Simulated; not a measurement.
## Relaxing Mn3C

All numbers below come from an electronic-structure code, DFT PBE, scalar-relativistic, plane waves, PAW.

The start puts Mn3C on the Cu3Au (L1_2) structure type (Pm-3m, No. 221), with C in place of Au, Mn in place of Cu, at a guessed volume.

The final relaxation ran on this input, with the default PAW datasets:

```yaml
crystal:
  lattice:
    - [3.3865918713, 0.0, 0.0]
    - [0.0, 3.3865918713, 0.0]
    - [0.0, 0.0, 3.3865918713]
  atoms:
    - { symbol: Mn, position: [0.0, 0.5, 0.5], spin: 1.72 }
    - { symbol: Mn, position: [0.5, 0.0, 0.5], spin: 1.72 }
    - { symbol: Mn, position: [0.5, 0.5, 0.0], spin: 1.72 }
    - { symbol: C, position: [0.0, 0.0, 0.0] }
basis:
  ecutwfc: 420
kpoints:
  mp_grid: { grid: [14, 14, 14] }
hamiltonian:
  xc: pbe
scf:
  occupations: { method: gaussian, width: 0.1 }
output:
  forces: true
  stress: true
  eigenvalues: true
  populations: true
magnetization:
  spin_polarized: true
relax:
  adjacent_minimum: "off"
  f_tol: 0.01
  max_steps: 80
  cell: { stress_tol: 0.05 }
```

Launched as:

```bash
dft run input.yaml --threads 1 --pin off --max-ram 2560MiB --backend cpu --events-out ev --progress --plain --runs-dir out
```

It took 45 s on 1 thread of Arm Neoverse V1, with other jobs on the host, peak memory 0.5 GiB.

End of the output:

```
SCF converged after 5 iterations
Magnetization: 4.7564 μB (26.8782 up, 22.1218 down)
Absolute magnetization: 5.0637 μB (∫|ρ↑−ρ↓|, with the PAW one-centre terms)
Spin contamination: 0.0658 ħ² per cell (⟨S²⟩ above its minimum at these occupations)
Per-site moments (μB) at R_I (Å): [(1.561813, 0.987806), (1.561813, 0.987806), (1.561813, 0.987806), (-0.133332, 0.987806)]
Free energy (F): -11944.704212 eV
Harris-Foulkes:  -11944.704212 eV  (|F-HF|=1.09e-11)
Internal energy: -11944.685145 eV  (E = F + TS)
E sigma→0 (E₀):  -11944.694678 eV
Entropy (-TS):   -0.019067 eV (-4.767 meV/atom)
Fermi energy:    19.204750 eV
--- Per-component energies (eV) ---
  E_band       = -479.202732
  E_kinetic    = 1011.268102
  E_local      = -5220.773564  (includes V_loc(G=0)·N_el)
  E_nonlocal   = 749.761685
  E_hartree    = 2191.303442
  E_xc         = -392.457265
  E_vxc        = -500.865675  (∫ρ·V_xc dr)
  E_paw        = -3997.939024  (= ΣΔE_a)
  E_vpaw       = -901.200450  (= ΣTr[D̂ρ^β])
  E_aug_tail   = -0.000027  (compensation charges beyond the density's cutoff)
  E_ewald      = -6285.848493
  E_smearing   = -0.019067  (= −TS)
  E_closure    =  0.000000  (closes the sum)
  Σ components = -11944.704212   (vs F -11944.704212, Δ=0.00e0)
--- Forces (eV/Å), atoms counted from 1 ---
  atom   1  Mn     0.00000000     0.00000000     0.00000000
  atom   2  Mn     0.00000000     0.00000000     0.00000000
  atom   3  Mn     0.00000000     0.00000000     0.00000000
  atom   4  C      0.00000000     0.00000000     0.00000000
  max |Σ_I F_I| component: 9.46e-28 eV/Å
--- Stress (GPa, compression-positive) ---
       -0.004129       0.000000       0.000000
        0.000000      -0.004129       0.000000
        0.000000       0.000000      -0.004129
  P = ⅓ Tr σ = -0.0041 GPa (-0.041 kbar)
  k-point 0 ↑: bands = ["-60.8666", "-60.6368", "-60.6368", "-29.8612", "-29.8612", "-29.8612", "-29.4629", "-29.4629", "-29.4629", "-29.1575", "-29.1575", "-29.1575", "6.1877", "12.5846", "15.1014", "15.1014", "15.1587", "15.1587", "15.1587", "17.2395", "17.2395", "17.2395", "18.3054", "18.3054", "18.3054", "19.4546", "19.4546", "20.5492", "21.0286", "21.0286", "21.0286", "21.2332", "28.3585"]
  k-point 1 ↑: bands = ["-60.8641", "-60.6394", "-60.6368", "-29.8562", "-29.8562", "-29.8537", "-29.4645", "-29.4645", "-29.4636", "-29.1669", "-29.1611", "-29.1611", "6.2407", "12.6306", "14.9644", "15.1427", "15.1427", "15.1584", "15.1805", "17.1280", "17.1280", "17.1882", "18.2761", "18.4993", "18.4993", "19.4149", "19.4555", "20.5055", "20.9551", "20.9551", "21.0287", "21.4124", "27.9154"]
  k-point 2 ↑: bands = ["-60.8565", "-60.6468", "-60.6367", "-29.8415", "-29.8415", "-29.8317", "-29.4694", "-29.4694", "-29.4655", "-29.1944", "-29.1714", "-29.1714", "6.3958", "12.7557", "14.5715", "15.0888", "15.0888", "15.2437", "15.3251", "16.9621", "16.9621", "17.1298", "18.1918", "18.8930", "18.8930", "19.2830", "19.4565", "20.3767", "20.7743", "20.7743", "21.0290", "21.8433", "27.1094"]
  k-point 119 ↓: bands = ["-58.9213", "-58.9213", "-58.9213", "-28.5054", "-28.0304", "-28.0304", "-28.0304", "-27.5396", "-27.5396", "-27.3848", "-27.3848", "-27.3848", "8.1612", "15.2749", "15.2749", "15.2749", "15.5711", "15.5711", "15.5711", "18.4180", "18.4180", "18.4180", "19.8775", "20.2195", "20.2195", "20.2195", "20.8176", "21.1254", "21.1254", "21.9561", "21.9561", "21.9561", "28.2826"]
--- Relaxed structure (1 steps of the walk, 1 accepted, 1 SCFs on fresh bases) ---
  F+E_penalty+E_count = -11944.70421152 eV   max|allowed force component| = 2.374e-28 eV/Å   (the final SCF, on the basis selected at the relaxed cell)
  cell:  # Å, volume = 38.8408 Å³
    - [3.386592, 0.0, 0.0]
    - [0.0, 3.386592, 0.0]
    - [0.0, 0.0, 3.386592]
  atoms:
    - { symbol: Mn, position: [0.0, 0.500000, 0.500000] }
    - { symbol: Mn, position: [0.500000, 0.0, 0.500000] }
    - { symbol: Mn, position: [0.500000, 0.500000, 0.0] }
    - { symbol: C, position: [0.0, 0.0, 0.0] }
--- Löwdin populations: 4 sites ---
  site symbol q [e]    m [muB]
     0     Mn     14.5581     1.6461
     1     Mn     14.5581     1.6461
     2     Mn     14.5581     1.6461
     3      C      4.9500    -0.1746
  spilling = 0.007669 (of n_electrons = 49.000000)
```

Absolute energies hang on the potentials; compare differences alone.

The result has space group Pm-3m (No. 221). Mn is coordinated by 4 C at 2.39 Å and 8 Mn at 2.39 Å; around C lie 12 Mn at 2.39 Å.

Against the elements it lies at 0.71 eV/atom. Energies over the elements count from the elements' standard structures at the same level, with no empirical corrections.

For metals, differences of a few meV/atom aren't resolved.

Symmetry constrained the relaxation, so the result can be a saddle point.